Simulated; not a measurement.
A strain series on ZrO2 in the rutile structure with r2SCAN+SOC; the unstrained cell is the r2SCAN minimum. No magnetic order. The prototype was imposed, so other structures may be more stable.

Input of the unstrained run:
```yaml
crystal:
  lattice:
    - [4.8677747554, 0.0, 0.0]
    - [0.0, 4.8677747554, 0.0]
    - [0.0, 0.0, 3.2571946829]
  atoms:
    - { symbol: Zr, position: [0.0, 0.0, 0.0] }
    - { symbol: Zr, position: [0.5, 0.5, 0.5] }
    - { symbol: O, position: [0.3057671354, 0.3057671354, 0.0] }
    - { symbol: O, position: [0.1942328646, 0.8057671354, 0.5] }
    - { symbol: O, position: [0.8057671354, 0.1942328646, 0.5] }
    - { symbol: O, position: [0.6942328646, 0.6942328646, 0.0] }
kpoints:
  mp_grid: { grid: [6, 6, 8] }
  band_path:
    path:
      - [0.0, 0.0, 0.0]
      - [0.0, 0.5, 0.0]
      - [0.5, 0.5, 0.0]
      - [0.0, 0.0, 0.5]
      - [0.0, 0.5, 0.5]
      - [0.5, 0.5, 0.5]
    npoints: 1
hamiltonian:
  xc: r2scan
scf:
  occupations: { method: fixed }
  n_extra_bands: 10
magnetization:
  noncollinear: true
  spin_orbit: true
output:
  forces: true
  stress: true
  eigenvalues: true
```

Its main results, and the levels near the gap at the points of the path (eV from the Fermi energy, bands numbered from 0, names kept under strain):
```
Crystal: 6 atoms, lattice volume = 77.180 Å³
Basis set: ecut = 500 eV, 1947 PW (Γ)
Symmetry: 16 space group operations + 16 with time reversal
Magnetic group: BNS 136.496 (UNI 1156)
k-points: 50 of 288
Free energy (F): -10665.922081 eV
Fermi energy:    8.679408 eV
--- Stress (GPa, compression-positive) ---
       -0.006093       0.000000       0.000000
        0.000000      -0.006093       0.000000
        0.000000       0.000000      -0.005827
  P = ⅓ Tr σ = -0.0060 GPa (-0.060 kbar)
```
```tsv
point	band_42	band_43	band_44	band_45	band_46	band_47	band_48	band_49	band_50	band_51	band_52	band_53
Γ	-0.565	-0.565	-0.532	-0.532	0.000	0.000	4.129	4.129	4.321	4.321	4.938	4.938
X	-1.414	-1.414	-0.653	-0.653	-0.653	-0.653	4.738	4.738	4.738	4.738	5.821	5.821
M	-1.104	-1.104	-0.809	-0.809	-0.809	-0.809	4.184	4.184	4.184	4.184	5.285	5.285
Z	-1.976	-1.976	-0.855	-0.855	-0.855	-0.855	5.362	5.362	5.362	5.362	5.723	5.723
R	-1.615	-1.615	-0.944	-0.944	-0.932	-0.932	4.126	4.126	4.151	4.151	5.921	5.921
A	-1.090	-1.090	-0.493	-0.493	-0.493	-0.493	4.920	4.920	4.920	4.920	5.721	5.721
```

Isotropic -4.0 % on every length. The input changes in these blocks:
```yaml
crystal:
  lattice:
    - [4.6730637652, 0.0, 0.0]
    - [0.0, 4.6730637652, 0.0]
    - [0.0, 0.0, 3.1269068955]
  atoms:
    - { symbol: Zr, position: [0.0, 0.0, 0.0] }
    - { symbol: Zr, position: [0.5, 0.5, 0.5] }
    - { symbol: O, position: [0.3037449956, 0.3037449956, 0.0] }
    - { symbol: O, position: [0.1962550044, 0.8037449956, 0.5] }
    - { symbol: O, position: [0.8037449956, 0.1962550044, 0.5] }
    - { symbol: O, position: [0.6962550044, 0.6962550044, 0.0] }
```

```
Crystal: 6 atoms, lattice volume = 68.284 Å³
Basis set: ecut = 500 eV, 1715 PW (Γ)
Symmetry: 16 space group operations + 16 with time reversal
Magnetic group: BNS 136.496 (UNI 1156)
k-points: 50 of 288
Free energy (F): -10665.061907 eV
Fermi energy:    10.407303 eV
--- Stress (GPa, compression-positive) ---
       31.780753       0.000000       0.000000
        0.000000      31.780753       0.000000
        0.000000       0.000000      39.825668
  P = ⅓ Tr σ = 34.4624 GPa (344.624 kbar)
```
```tsv
point	band_42	band_43	band_44	band_45	band_46	band_47	band_48	band_49	band_50	band_51	band_52	band_53
Γ	-0.556	-0.556	-0.513	-0.513	0.000	0.000	4.538	4.538	4.788	4.788	5.561	5.561
X	-1.470	-1.470	-0.749	-0.749	-0.749	-0.749	5.320	5.320	5.320	5.320	6.708	6.708
M	-1.056	-1.056	-0.707	-0.707	-0.707	-0.707	4.640	4.640	4.640	4.640	5.998	5.998
Z	-1.944	-1.944	-0.754	-0.754	-0.754	-0.754	6.140	6.140	6.140	6.140	6.559	6.559
R	-1.502	-1.502	-1.006	-1.006	-0.999	-0.999	4.571	4.571	4.595	4.595	6.822	6.822
A	-1.318	-1.318	-0.432	-0.432	-0.432	-0.432	5.534	5.534	5.534	5.534	6.449	6.449
```

r2SCAN+SOC: the gap goes from 4.126 to 4.538 eV (+0.413 eV); the edges move from Γ → R to Γ; least and direct gap lie within 0.04 eV, so its kind isn't settled.

Isotropic -3.0 % on every length. The input changes in these blocks:
```yaml
crystal:
  lattice:
    - [4.7217415127, 0.0, 0.0]
    - [0.0, 4.7217415127, 0.0]
    - [0.0, 0.0, 3.1594788424]
  atoms:
    - { symbol: Zr, position: [0.0, 0.0, 0.0] }
    - { symbol: Zr, position: [0.5, 0.5, 0.5] }
    - { symbol: O, position: [0.3041673526, 0.3041673526, 0.0] }
    - { symbol: O, position: [0.1958326474, 0.8041673526, 0.5] }
    - { symbol: O, position: [0.8041673526, 0.1958326474, 0.5] }
    - { symbol: O, position: [0.6958326474, 0.6958326474, 0.0] }
output:
  forces: true
  stress: true
  eigenvalues: true
  write_density: true
  write_potential: true
  elf: true
  volumetric_format: npy
```

```
Crystal: 6 atoms, lattice volume = 70.440 Å³
Basis set: ecut = 500 eV, 1827 PW (Γ)
Symmetry: 16 space group operations + 16 with time reversal
Magnetic group: BNS 136.496 (UNI 1156)
k-points: 50 of 288
Free energy (F): -10665.454172 eV
Fermi energy:    9.951328 eV
--- Stress (GPa, compression-positive) ---
       22.168412       0.000000       0.000000
        0.000000      22.168412       0.000000
        0.000000       0.000000      27.946616
  P = ⅓ Tr σ = 24.0945 GPa (240.945 kbar)
```
```tsv
point	band_42	band_43	band_44	band_45	band_46	band_47	band_48	band_49	band_50	band_51	band_52	band_53
Γ	-0.566	-0.566	-0.527	-0.527	0.000	0.000	4.434	4.434	4.663	4.663	5.401	5.401
X	-1.459	-1.459	-0.724	-0.724	-0.724	-0.724	5.166	5.166	5.166	5.166	6.477	6.477
M	-1.074	-1.074	-0.744	-0.744	-0.744	-0.744	4.521	4.521	4.521	4.521	5.814	5.814
Z	-1.964	-1.964	-0.788	-0.788	-0.788	-0.788	5.940	5.940	5.940	5.940	6.343	6.343
R	-1.537	-1.537	-1.008	-1.008	-0.997	-0.997	4.459	4.459	4.484	4.484	6.588	6.588
A	-1.258	-1.258	-0.451	-0.451	-0.451	-0.451	5.380	5.380	5.380	5.380	6.258	6.258
```

r2SCAN+SOC: the gap goes from 4.126 to 4.434 eV (+0.308 eV); the edges move from Γ → R to Γ; least and direct gap lie within 0.04 eV, so its kind isn't settled.

Isotropic -2.0 % on every length. The input changes in these blocks:
```yaml
crystal:
  lattice:
    - [4.7704192603, 0.0, 0.0]
    - [0.0, 4.7704192603, 0.0]
    - [0.0, 0.0, 3.1920507892]
  atoms:
    - { symbol: Zr, position: [0.0, 0.0, 0.0] }
    - { symbol: Zr, position: [0.5, 0.5, 0.5] }
    - { symbol: O, position: [0.3046345833, 0.3046345833, 0.0] }
    - { symbol: O, position: [0.1953654167, 0.8046345833, 0.5] }
    - { symbol: O, position: [0.8046345833, 0.1953654167, 0.5] }
    - { symbol: O, position: [0.6953654167, 0.6953654167, 0.0] }
output:
  forces: true
  stress: true
  eigenvalues: true
  write_density: true
  write_potential: true
  elf: true
  volumetric_format: npy
```

```
Crystal: 6 atoms, lattice volume = 72.641 Å³
Basis set: ecut = 500 eV, 1851 PW (Γ)
Symmetry: 16 space group operations + 16 with time reversal
Magnetic group: BNS 136.496 (UNI 1156)
k-points: 50 of 288
Free energy (F): -10665.720970 eV
Fermi energy:    9.511975 eV
--- Stress (GPa, compression-positive) ---
       13.743015       0.000000       0.000000
        0.000000      13.743015       0.000000
        0.000000       0.000000      17.442968
  P = ⅓ Tr σ = 14.9763 GPa (149.763 kbar)
```
```tsv
point	band_42	band_43	band_44	band_45	band_46	band_47	band_48	band_49	band_50	band_51	band_52	band_53
Γ	-0.570	-0.570	-0.534	-0.534	0.000	0.000	4.331	4.331	4.542	4.542	5.243	5.243
X	-1.446	-1.446	-0.699	-0.699	-0.699	-0.699	5.018	5.018	5.018	5.018	6.252	6.252
M	-1.088	-1.088	-0.774	-0.774	-0.774	-0.774	4.405	4.405	4.405	4.405	5.634	5.634
Z	-1.976	-1.976	-0.815	-0.815	-0.815	-0.815	5.744	5.744	5.744	5.744	6.132	6.132
R	-1.569	-1.569	-0.995	-0.995	-0.983	-0.983	4.348	4.348	4.372	4.372	6.359	6.359
A	-1.201	-1.201	-0.467	-0.467	-0.467	-0.467	5.226	5.226	5.226	5.226	6.073	6.073
```

r2SCAN+SOC: the gap goes from 4.126 to 4.331 eV (+0.205 eV); the edges move from Γ → R to Γ; least and direct gap lie within 0.04 eV, so its kind isn't settled.

Isotropic -1.0 % on every length. The input changes in these blocks:
```yaml
crystal:
  lattice:
    - [4.8190970078, 0.0, 0.0]
    - [0.0, 4.8190970078, 0.0]
    - [0.0, 0.0, 3.224622736]
  atoms:
    - { symbol: Zr, position: [0.0, 0.0, 0.0] }
    - { symbol: Zr, position: [0.5, 0.5, 0.5] }
    - { symbol: O, position: [0.3051665503, 0.3051665503, 0.0] }
    - { symbol: O, position: [0.1948334497, 0.8051665503, 0.5] }
    - { symbol: O, position: [0.8051665503, 0.1948334497, 0.5] }
    - { symbol: O, position: [0.6948334497, 0.6948334497, 0.0] }
```

```
Crystal: 6 atoms, lattice volume = 74.888 Å³
Basis set: ecut = 500 eV, 1931 PW (Γ)
Symmetry: 16 space group operations + 16 with time reversal
Magnetic group: BNS 136.496 (UNI 1156)
k-points: 50 of 288
Free energy (F): -10665.873476 eV
Fermi energy:    9.088246 eV
--- Stress (GPa, compression-positive) ---
        6.385802       0.000000       0.000000
        0.000000       6.385802       0.000000
        0.000000       0.000000       8.173316
  P = ⅓ Tr σ = 6.9816 GPa (69.816 kbar)
```
```tsv
point	band_42	band_43	band_44	band_45	band_46	band_47	band_48	band_49	band_50	band_51	band_52	band_53
Γ	-0.570	-0.570	-0.536	-0.536	0.000	0.000	4.229	4.229	4.429	4.429	5.089	5.089
X	-1.431	-1.431	-0.676	-0.676	-0.676	-0.676	4.875	4.875	4.875	4.875	6.033	6.033
M	-1.098	-1.098	-0.795	-0.795	-0.795	-0.795	4.293	4.293	4.293	4.293	5.457	5.457
Z	-1.980	-1.980	-0.838	-0.838	-0.838	-0.838	5.551	5.551	5.551	5.551	5.925	5.925
R	-1.596	-1.596	-0.972	-0.972	-0.960	-0.960	4.236	4.236	4.261	4.261	6.137	6.137
A	-1.144	-1.144	-0.481	-0.481	-0.481	-0.481	5.072	5.072	5.072	5.072	5.894	5.894
```

r2SCAN+SOC: the gap goes from 4.126 to 4.229 eV (+0.103 eV); the edges move from Γ → R to Γ; least and direct gap lie within 0.04 eV, so its kind isn't settled.

Time and hardware: 5 timed runs behind this (inputs of 6 atoms) took 5.4 to 13 s of wall time each (median 7.4 s), on one NVIDIA H100 GPU, with 2 threads of AMD EPYC 7R13 (Zen 3). The hosts were shared, so the times are rough. The program was a development build.
